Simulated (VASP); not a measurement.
# HfSi (P1) in VASP: density of states with PBEsol

Aim: the density of states of HfSi with PBEsol.

All numbers are computed with VASP 6.6.1; they aren't measurements. Logs are shortened: lines on timing, memory, paths and dates and some standing lists are left out, and cuts for length are marked.

### Step 1. Starting point

The typed cell holds 2 atoms: a = 3.607 Å, b = 3.606 Å, c = 3.606 Å, α = 60.04°, β = 60.06°, γ = 60.03°.

The cell was built by a generator and needn't be a form met in nature.

### Step 2. Density of states, PBEsol

Input file POSCAR:

```
HfSi
1.0
   -0.0020098500      2.5495371300      2.5511247000
    2.5496964800     -0.0012081000      2.5503229500
    2.5501536300      2.5491925300     -0.0016652500
Hf Si
1 1
Direct
    0.9944990000      0.9915780000      0.9702030000
    0.5180230000      0.5024560000      0.5467610000
```

Input file INCAR.step1:

```
SYSTEM = HfSi
PREC = Accurate
ENCUT = 520
EDIFF = 1E-6
ISMEAR = -1
SIGMA = 0.1
LREAL = .False.
LASPH = .True.
NELM = 100
ALGO = Normal
ISIF = 2
LWAVE = .False.
LCHARG = .True.
LMAXMIX = 4
GGA = PS
NBANDS = 14
```

Input file KPOINTS.step1:

```
Automatic mesh
0
Gamma
  6 6 6
  0.5 0.5 0.5
```

Input file INCAR.step2:

```
SYSTEM = HfSi
PREC = Accurate
ENCUT = 520
EDIFF = 1E-6
ISMEAR = -5
SIGMA = 0.1
LREAL = .False.
LASPH = .True.
NELM = 100
ALGO = Normal
ISIF = 2
LWAVE = .False.
LCHARG = .False.
LMAXMIX = 4
GGA = PS
LORBIT = 11
NBANDS = 14
NEDOS = 2001
ICHARG = 11
```

Input file KPOINTS.step2:

```
Automatic mesh
0
Gamma
  9 9 9
  0 0 0
```

Potentials or basis: VASP PAW PBE potentials, release 64 (Hf_pv, Si).

Command:

```sh
$ cat potpaw_PBE.64/Hf_pv/POTCAR potpaw_PBE.64/Si/POTCAR > POTCAR
$ cp INCAR.step1 INCAR
$ cp KPOINTS.step1 KPOINTS
$ mpirun -np 1 vasp_std > vasp.out
$ cp INCAR.step2 INCAR
$ cp KPOINTS.step2 KPOINTS
$ mpirun -np 1 vasp_std > vasp.out
```

OUTCAR:

```text
SYSTEM = HfSi
   PREC = Accurate
   ENCUT = 520
   EDIFF = 1E-6
   ISMEAR = -5
   LREAL = .False.
   LASPH = .True.
   NELM = 100
   ISIF = 2
   GGA = PS
   LORBIT = 11
   ICHARG = 11

 ion  position               nearest neighbor table
   1  0.994  0.992  0.970-   2 2.31   2 2.34   2 2.49   2 2.66   2 2.79   2 2.82
   2  0.518  0.502  0.547-   1 2.31   1 2.34   1 2.49   1 2.66   1 2.79   1 2.82

  LATTYP: Found a base centered monoclinic cell.
 ALAT       =    23.6412335141
 B/A-ratio  =     0.1526137902
 C/A-ratio  =     0.6287884999
 COS(beta)  =    -0.9986283369

  Lattice vectors:

 A1 = (  -7.6475367400,  -5.0963134600,  -7.6501053500)
 A2 = (  -5.0958304100,  -7.6470586900,  -7.6509071000)
 A3 = (   7.6455268900,   7.6458505900,  10.2012300500)

Analysis of symmetry for initial positions (statically):
=====================================================================
 Subroutine PRICEL returns:
 Original cell was already a primitive cell.

 Routine SETGRP: Setting up the symmetry group for a
 base centered monoclinic supercell.

 Subroutine GETGRP returns: Found  1 space group operations
 (whereof  1 operations were pure point group operations)
 out of a pool of  4 trial point group operations.

The static configuration has the point symmetry C_1 .

Analysis of symmetry for dynamics (positions and initial velocities):
=====================================================================
 Subroutine PRICEL returns:
 Original cell was already a primitive cell.

 Routine SETGRP: Setting up the symmetry group for a
 base centered monoclinic supercell.

 Subroutine GETGRP returns: Found  1 space group operations
 (whereof  1 operations were pure point group operations)
 out of a pool of  4 trial point group operations.

The dynamic configuration has the point symmetry C_1 .

 Subroutine INISYM returns: Found  1 space group operations
 (whereof  1 operations are pure point group operations),
 and found     1 'primitive' translations

----------------------------------------------------------------------------------------

                                     Primitive cell

  volume of cell :      33.1947

  direct lattice vectors                    reciprocal lattice vectors
    -0.002009850  2.549537130  2.551124700    -0.195852555  0.196054365  0.195897317
     2.549696480 -0.001208100  2.550322950     0.196042087 -0.195987949  0.196020433
     2.550153630  2.549192530 -0.001665250     0.195971937  0.196107332 -0.195830901

  length of vectors
     3.606713303  3.606258553  3.605782698     0.339368967  0.339511099  0.339430151

  position of ions in fractional coordinates (direct lattice)
     0.994499000  0.991578000  0.970203000
     0.518023000  0.502456000  0.546761000

  ion indices of the primitive-cell ions
   primitive index   ion index
                 1           1
                 2           2

----------------------------------------------------------------------------------------

 KPOINTS: Automatic mesh

Automatic generation of k-mesh.
 Grid dimensions read from file:
 generate k-points for:    9    9    9

 Generating k-lattice:

  Cartesian coordinates                     Fractional coordinates (reciprocal lattice)
    -0.021761395  0.021783818  0.021766369     0.111111111  0.000000000 -0.000000000
     0.021782454 -0.021776439  0.021780048     0.000000000  0.111111111 -0.000000000
     0.021774660  0.021789704 -0.021758989     0.000000000  0.000000000  0.111111111

  Length of vectors
     0.037707663  0.037723455  0.037714461

  Shift w.r.t. Gamma in fractional coordinates (k-lattice)
     0.000000000  0.000000000  0.000000000

 TETIRR: Found   2184 inequivalent tetrahedra from     4374

 Subroutine IBZKPT returns following result:
 ===========================================

 Found    365 irreducible k-points:

 Following reciprocal coordinates:
            Coordinates               Weight
  0.000000  0.000000  0.000000      1.000000
  0.111111  0.000000  0.000000      2.000000
  0.222222  0.000000  0.000000      2.000000
  0.333333 -0.000000 -0.000000      2.000000
  0.444444  0.000000  0.000000      2.000000
 -0.000000  0.111111 -0.000000      2.000000
[... 16 lines left out ...]
 -0.111111  0.222222 -0.000000      2.000000
 -0.000000  0.333333 -0.000000      2.000000
 [... further k-points ...]
   k-points           NKPTS =    365   k-points in BZ     NKDIM =    365   number of bands    NBANDS=     14
   number of dos      NEDOS =   2001   number of ions     NIONS =      2
   total plane-waves  NPLWV =  21952
   dimension x,y,z NGX =    28 NGY =   28 NGZ =   28
   dimension x,y,z NGXF=    56 NGYF=   56 NGZF=   56
   ions per type =               1   1
   NGX,Y,Z   is equivalent  to a cutoff of  12.91, 12.91, 12.91 a.u.
   NGXF,Y,Z  is equivalent  to a cutoff of  25.81, 25.82, 25.82 a.u.
 SYSTEM =  HfSi
   PREC   = accura    normal or accurate (medium, high low for compatibility)
   ISTART =      0    job   : 0-new  1-cont  2-samecut
   ICHARG =     11    charge: 1-file 2-atom 10-const
   ISPIN  =      1    spin polarized calculation?
   LNONCOLLINEAR =      F non collinear calculations
   LSORBIT =      F    spin-orbit coupling
   LASPH  =      T    aspherical Exc in radial PAW
   ENCUT  =  520.0 eV  38.22 Ry    6.18 a.u.   6.71  6.71  6.70*2*pi/ulx,y,z
   NELM   =    100;   NELMIN=  2; NELMDL=  0     # of ELM steps
   EDIFF  = 0.1E-05   stopping-criterion for ELM
   LREAL  =      F    real-space projection
   EDIFFG = 0.1E-04   stopping-criterion for IOM
   NSW    =      0    number of steps for IOM
   IBRION =     -1    ionic relax: 0-MD 1-quasi-New 2-CG
   NFREE  =      0    steps in history (QN), initial steepest desc. (CG)
   ISIF   =      2    stress and relaxation
   ISYM   =      2    0-nonsym 1-usesym 2-fastsym
   POTIM  = 0.5000    time-step for ionic-motion
   TEBEG  =    0.0;   TEEND  =   0.0 temperature during run
   PSTRESS=    0.0 pullay stress
   NELECT =      14.0000    total number of electrons
   NUPDOWN=      -1.0000    fix difference up-down
   EMIN   =  10.00;   EMAX   =-10.00  energy-range for DOS
   EFERMI =   0.00;   METHOD = LEGACY
   ISMEAR =    -5;   SIGMA  =   0.10  broadening in eV -4-tet -1-fermi 0-gaus
   EFERMI_NEDOS =   21; number of points for ismear=-14 and -15
   IALGO  =     38    algorithm
   IMIX   =      4    mixing-type and parameters
     AMIX     =   0.40;   BMIX     =  1.00
     AMIX_MAG =   1.60;   BMIX_MAG =  1.00
  volume/ion in A,a.u.               =      16.60       112.00
  Fermi-wavevector in a.u.,A,eV,Ry     =   1.227707  2.320030 20.507575  1.507264
  Thomas-Fermi vector in A             =   2.362660
   LORBIT       =     11    0 simple, 1 ext, 2 COOP (PROOUT), +10 PAW based schemes
   GGA     = PS    functional components
   LHFCALC =     F    Hartree Fock is set to
   AEXX    =    0.0000 exact exchange contribution
   IVDW    =     0    specifies the selected vdW correction
   LEPSILON=     F    determine dielectric tensor
   LRPA    =     F    only Hartree local field effects (RPA)
 non-spin polarized calculation
 Fermi weights with tetrahedron method with Bloechl corrections
  energy-cutoff  :      520.00
  volume of cell :       33.19
 maximum number of plane-waves:       914

 number of electron      13.9999999 magnetization

 Free energy of the ion-electron system (eV)
  ---------------------------------------------------
  ext. energy  EPLUGINS =         0.00000000
  ---------------------------------------------------
  free energy    TOTEN  =       -16.33299365 eV

  energy without entropy =      -16.33299365  energy(sigma->0) =      -16.33299365

 E-fermi :   7.2294     XC(G=0): -11.6842

 val. band max:        7.4779451488   @ k =   0.4444   0.0000   0.4444
 cond. band min:       7.0988272623   @ k =   0.1111   0.0000   0.1111
 fundamental gap:     -0.3791178865
 Fermi energy:         7.2293900195

 k-point     1 :       0.0000    0.0000    0.0000
  band No.  band energies     occupation
      1     -22.9442      2.00000
      2     -22.9004      2.00000
      3     -22.8765      2.00000
      4      -3.7679      2.00000
      5       6.4895      2.00000
      6       6.7140      2.00000
      7       6.9476      2.00000
      8       7.4860     -0.04474
      9       8.0589      0.00000
     10      10.9218      0.00000
     11      11.2007      0.00000
     12      11.3318      0.00000
     13      15.1368      0.00000
     14      16.5859      0.00000

 k-point     2 :       0.1111    0.0000    0.0000
  band No.  band energies     occupation
      1     -22.9719      2.00000
      2     -22.9063      2.00000
      3     -22.8878      2.00000
      4      -3.4934      2.00000
      5       5.8947      2.00000
      6       6.6927      2.00000
      7       6.9872      2.00000
      8       7.3761      0.00193
      9       7.7766      0.00000
     10      10.1235      0.00000
     11      11.9661      0.00000
     12      12.7067      0.00000
     13      15.8065      0.00000
     14      17.2776      0.00000

 k-point     3 :       0.2222    0.0000    0.0000
  band No.  band energies     occupation
      1     -23.0542      2.00000
      2     -22.9198      2.00000
      3     -22.9045      2.00000
      4      -2.7092      2.00000
      5       4.6570      2.00000
      6       6.0500      2.00000
      7       6.3780      2.00000
      8       7.8654     -0.01331
      9       8.2066      0.00000
     10       9.7209      0.00000
     11      13.8217      0.00000
     12      14.5029      0.00000
     13      16.6210      0.00000
     14      17.8277      0.00000

 k-point     4 :       0.3333   -0.0000   -0.0000
  band No.  band energies     occupation
      1     -23.1514      2.00000
      2     -22.9337      2.00000
      3     -22.9188      2.00000
      4      -1.5253      2.00000
      5       3.1853      2.00000
      6       5.3717      2.00000
      7       5.6104      2.00000
      8       8.9233      0.00000
      9       9.2592      0.00000
     10       9.9447      0.00000
     11      14.2578      0.00000
     12      15.5030      0.00000
     13      16.1607      0.00000
     14      17.6364      0.00000

 k-point     5 :       0.4444    0.0000    0.0000
  band No.  band energies     occupation
      1     -23.2145      2.00000
      2     -22.9424      2.00000
      3     -22.9275      2.00000
      4      -0.1298      2.00000
      5       1.6631      2.00000
      6       5.0042      2.00000
      7       5.1948      2.00000
      8      10.0948      0.00000
      9      10.3507      0.00000
     10      10.7563      0.00000
     11      12.1140      0.00000
[... 276 lines left out ...]
 k-point    22 :      -0.2222    0.2222    0.0000
  band No.  band energies     occupation
      1     -23.1480      2.00000
      2     -22.9718      2.00000
      3     -22.9292      2.00000
      4      -1.2280      2.00000
      5       3.5428      2.00000
      6       4.5435      2.00000
      7       5.4957      2.00000
      8       8.6728      0.00000
      9      10.1682      0.00000
     10      11.2977      0.00000
     11      12.6658      0.00000
     12      13.2759      0.00000
     13      17.6251      0.00000
     14      18.2587      0.00000

 k-point    23 :      -0.1111    0.2222   -0.0000
  band No.  band energies     occupation
      1     -23.1054      2.00000
      2     -22.9283      2.00000
      3     -22.9172      2.00000
      4      -2.1424      2.00000
      5       4.2455      2.00000
      6       5.3519      2.00000
      7       5.8681      2.00000
      8       8.1511      0.00000
      9       8.9327      0.00000
     10      10.5222      0.00000
     11      13.1488      0.00000
     12      14.9173      0.00000
     13      16.5646      0.00000
     14      17.9434      0.00000

 k-point    24 :      -0.0000    0.3333   -0.0000
  band No.  band energies     occupation
      1     -23.1541      2.00000
      2     -22.9290      2.00000
      3     -22.9217      2.00000
      4      -1.5200      2.00000
      5       3.1874      2.00000
      6       5.3770      2.00000
      7       5.6262      2.00000
      8       8.9215      0.00000
      9       9.2227      0.00000
     10       9.9445      0.00000
     11      14.2519      0.00000
     12      15.4844      0.00000
     13      16.1901      0.00000
     14      17.6331      0.00000

 [... further k-points ...]

------------------------ aborting loop because EDIFF is reached ----------------------------------------

  FORCE on cell =-STRESS in cart. coord.  units (eV):
  Direction    XX          YY          ZZ          XY          YZ          ZX
  --------------------------------------------------------------------------------------
  -------------------------------------------------------------------------------------
  Total        6.1173609      7.0134158      3.6980573     -1.9541137     -0.7142508     -0.6026960
  in kB      295.2611083    338.5101784    178.4907738    -94.3174304    -34.4740964    -29.0897833
  external PRESSURE =     270.7540202 kB  Pullay stress =       0.0000000 kB

 VOLUME and BASIS-vectors are now :
 -----------------------------------------------------------------------------
  energy-cutoff  :      520.00
  volume of cell :       33.19
      direct lattice vectors                 reciprocal lattice vectors
    -0.002009850  2.549537130  2.551124700    -0.195852555  0.196054365  0.195897317
     2.549696480 -0.001208100  2.550322950     0.196042087 -0.195987949  0.196020433
     2.550153630  2.549192530 -0.001665250     0.195971937  0.196107332 -0.195830901

 POSITION                                       TOTAL-FORCE (eV/Angst)
 -----------------------------------------------------------------------------------
      5.00039      5.00755      5.06432         3.166901      3.856426      1.044859
      2.67439      2.71391      2.60206        -3.166901     -3.856426     -1.044859
 -----------------------------------------------------------------------------------
    total drift:                               -0.002661      0.001646     -0.007497

  FREE ENERGIE OF THE ION-ELECTRON SYSTEM (eV)
  ---------------------------------------------------
  free  energy   TOTEN  =       -16.3329936478 eV

  energy  without entropy=      -16.3329936478  energy(sigma->0) =      -16.33299365

 total charge

# of ion       s       p       d       tot
------------------------------------------
    1        0.330   6.523   1.949   8.801
    2        0.830   1.080   0.000   1.910
--------------------------------------------------
tot          1.159   7.603   1.949  10.711
```

It took 80 s on 1 thread of Intel Xeon Platinum 8488C (Sapphire Rapids), shared host; peak memory 0.29 GiB.

What came out:

| Item | Value |
| --- | --- |
| Valence electrons inside the program's atomic spheres | Hf 8.80; Si 1.91 |

Levels at points of the mesh, in eV from the Fermi level:
```
           k point  band 5  band 6  band 7  band 8  band 9  band 10
(0.00, 0.00, 0.00)   -0.74   -0.52   -0.28    0.26    0.83     3.69
```

States per cell in windows of 0.5 eV (zero at the Fermi level; states under -8 eV left out):
```
from (eV)  total  Hf1_d  Si2_p  Hf1_p  Si2_s  Hf1_s  Si2_d
     -8.0   0.63   0.07   0.01   0.05   0.24   0.03   0.00
     -7.5   0.49   0.06   0.00   0.05   0.20   0.01   0.00
     -7.0   0.00   0.00   0.00   0.00   0.00   0.00   0.00
     -6.5   0.00   0.00   0.00   0.00   0.00   0.00   0.00
     -6.0   0.03   0.00   0.00   0.00   0.00   0.00   0.00
     -5.5   0.14   0.02   0.02   0.01   0.01   0.02   0.00
     -5.0   0.38   0.06   0.06   0.02   0.02   0.04   0.00
     -4.5   0.46   0.09   0.07   0.03   0.02   0.04   0.00
     -4.0   0.51   0.10   0.09   0.05   0.02   0.03   0.00
     -3.5   0.69   0.15   0.11   0.10   0.01   0.01   0.00
     -3.0   0.97   0.30   0.15   0.09   0.01   0.00   0.00
     -2.5   0.66   0.25   0.12   0.03   0.00   0.00   0.00
     -2.0   1.14   0.43   0.23   0.06   0.00   0.02   0.00
     -1.5   0.52   0.19   0.10   0.03   0.00   0.01   0.00
     -1.0   0.36   0.13   0.07   0.03   0.00   0.00   0.00
     -0.5   0.13   0.04   0.03   0.02   0.00   0.00   0.00
      0.0   0.31   0.14   0.03   0.02   0.00   0.00   0.00
      0.5   0.50   0.21   0.05   0.04   0.00   0.01   0.00
      1.0   0.53   0.25   0.04   0.03   0.00   0.02   0.00
      1.5   0.67   0.35   0.04   0.02   0.00   0.03   0.00
      2.0   0.40   0.23   0.02   0.01   0.00   0.01   0.00
      2.5   0.67   0.39   0.03   0.03   0.01   0.03   0.00
      3.0   1.12   0.63   0.07   0.04   0.01   0.06   0.00
      3.5   1.16   0.65   0.06   0.05   0.02   0.08   0.00
      4.0   0.62   0.34   0.03   0.03   0.01   0.05   0.00
      4.5   0.32   0.20   0.02   0.02   0.00   0.01   0.00
      5.0   0.53   0.26   0.05   0.07   0.01   0.01   0.00
      5.5   0.85   0.33   0.09   0.14   0.01   0.02   0.00
      6.0   0.76   0.27   0.07   0.15   0.02   0.02   0.00
      6.5   0.62   0.22   0.04   0.13   0.03   0.01   0.00
      7.0   0.66   0.19   0.04   0.15   0.04   0.01   0.00
      7.5   0.31   0.07   0.02   0.08   0.01   0.00   0.00
```

Caveat: the PAW data sets were made with another functional, which shifts forces and pressure a little; tetrahedron occupations give inexact forces and stress in metals.
